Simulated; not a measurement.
# Ta2PbO3 polymorphs, one row open

Computed with an electronic-structure code, DFT PBE, scalar-relativistic, plane waves, PAW. All cells share a 420 eV cutoff and Γ-centred k meshes spaced at most about 0.3 Å⁻¹ (about 0.25 or finer for metals, 2π included). No spin polarisation.

These are static total energies at zero pressure. Rows are sorted by volume; energies count from the lowest form computed. Coordination counts O atoms around Pb and Ta (those within 1.25 times the shortest such distance or 1.15 times the sum of covalent radii; a plus sign parts nearer from farther groups; the shortest distance is added where it is long for a bond; a slash parts the counts of unlike sites). The table shows 5 of 8 forms computed.

```tsv
row	form	source	atoms	coordination	V (Å³/atom)	gap on mesh (eV)	ΔE (meV/atom)
1	Pm	invented	12	Ta 5, Pb 6 from 3.2 Å	14.7	0	0
2	C2/m	invented	12	Ta 2/6, Pb 2 from 2.6 Å	14.7	0	?
3	P-3m1	invented	6	Ta 7, Pb 6+2 from 3.3 Å	14.7	0	121
4	P-6m2	invented	6	Ta 3+3, Pb 6 from 3.4 Å	15.2	0	134
5	P6/mmm	invented	6	Ta 3, Pb 12 from 3.6 Å	19.0	0	147
```

The cell of row 2:

```
CELL_PARAMETERS angstrom
2.60564 -4.67332 0.00000
2.60564 4.67332 0.00000
-1.82654 0.00000 7.24388
ATOMIC_POSITIONS crystal
Ta 0.00000 0.00000 0.50000
Ta 0.35644 0.64357 0.50000
Ta 0.64357 0.35644 0.50000
Ta 0.50000 0.50000 0.00000
Pb 0.83274 0.16726 0.00000
Pb 0.16726 0.83274 0.00000
O 0.28423 0.93465 0.35493
O 0.06535 0.71577 0.64507
O 0.71577 0.06535 0.64507
O 0.93465 0.28423 0.35493
O 0.59953 0.59953 0.29037
O 0.40047 0.40047 0.70963
```

Task: How far above the lowest form does the open row lie?

Result: 80 meV/atom, which puts it above row 1 and below row 3. Counting O atoms around Pb and Ta, row 2 has Ta 2/6, Pb 2 from 2.6 Å and the lowest form (row 1) has Ta 5, Pb 6 from 3.2 Å.

An observed structure of this formula, if there is one, may be missing.

These runs have no spin–orbit coupling, which can matter for Pb and Ta. Cells relaxed within their symmetry can be saddle points. Some types were kept out of the candidates beforehand, so the set may lack a known form.
